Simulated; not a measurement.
All numbers below come from an electronic-structure code, DFT PBE, scalar-relativistic, plane waves, PAW. All cells share a 420 eV cutoff and Γ-centred k meshes spaced at most about 0.3 Å⁻¹ (about 0.25 or finer for metals, 2π included). No spin polarisation.

Temperature and zero-point effects are left out.

Two relaxed structures of Si2Sb5Se:

A.

Space group Cm (No. 8). a = 12.076 Å, b = 6.231 Å, c = 8.013 Å, α = 90.00°, β = 131.09°, γ = 90.00°
| atom | site | symmetry | x | y | z |
| --- | --- | --- | --- | --- | --- |
| Si | 4b | 1 | 0.0247 | 0.7469 | 0.5300 |
| Sb | 2a | m | 0.8359 | 0.0000 | 0.5022 |
| Sb | 2a | m | 0.8360 | 0.5000 | 0.1800 |
| Sb | 2a | m | 0.1916 | 0.5000 | 0.8915 |
| Sb | 2a | m | 0.1832 | 0.0000 | 0.4898 |
| Sb | 2a | m | 0.4544 | 0.0000 | 0.9508 |
| Se | 2a | m | 0.4488 | 0.5000 | 0.9254 |

B.

Space group R-3m:H (No. 166). a = 4.112 Å, b = 4.112 Å, c = 41.388 Å, α = 90.00°, β = 90.00°, γ = 120.00°
```tsv
atom	site	symmetry	x	y	z
Si	6c	3m	0.6667	0.3333	0.0806
Sb	6c	3m	0.3333	0.6667	0.0454
Sb	6c	3m	0.0000	0.0000	0.1191
Sb	3b	-3m	0.3333	0.6667	0.1667
Se	3a	-3m	0.0000	0.0000	0.0000
```

Question: Which form is favoured at zero pressure, and by what margin per atom?

Answer: B is lower, by 13 meV/atom. A has space group Cm (No. 8), 28.4 Å³/atom and no gap on its mesh; B has space group R-3m (No. 166), 25.3 Å³/atom and no gap. Counting Sb or Si atoms around Se (for each partner element, those within 1.25 times its shortest distance or 1.15 times the sum of covalent radii, where it is the nearest in units of that sum or under 1.3), A has Se 4 and B has Se 6. A holds Sb–Sb units of three or more atoms (shortest 2.91 Å); in B the shortest Sb–Sb distance is 3.08 Å, near bonding range too. The denser one is the lower, and pressure would at first widen the difference. Even the lower one lies +0.15 eV/atom against the reference forms of the elements (uncorrected), so neither is stable at this level. In A, Si is surrounded by 4 Sb at 2.65–2.67 Å and 2 Si at 3.08–3.15 Å; around Sb on its first site lie 2 Si at 2.66 Å and 1 Se at 2.70 Å; Se is surrounded by 1 Sb at 2.70 Å, 1 Sb at 2.93 Å and 2 Sb at 3.12 Å; 4 more sites not described. In B, Si has 6 Sb at 2.78–2.86 Å; Sb on a site of symmetry 3m is surrounded by 3 Si at 2.78 Å and 3 Se at 3.03 Å; around Se lie 6 Sb at 3.03 Å; 2 more sites not described. Origin: A, invented, then shaken at random and relaxed again; B, invented. The lowest form computed isn't among them: it has space group P3m1 (No. 156), 31.1 Å³/atom and lies 53 meV/atom below the best shown.

The k mesh leaves some 4 meV/atom of noise in the energy of each metallic cell. These runs have no spin–orbit coupling, which can matter for Sb. Cells relaxed within their symmetry can be saddle points. Some types were kept out of the candidates beforehand, so the set may lack a known form.
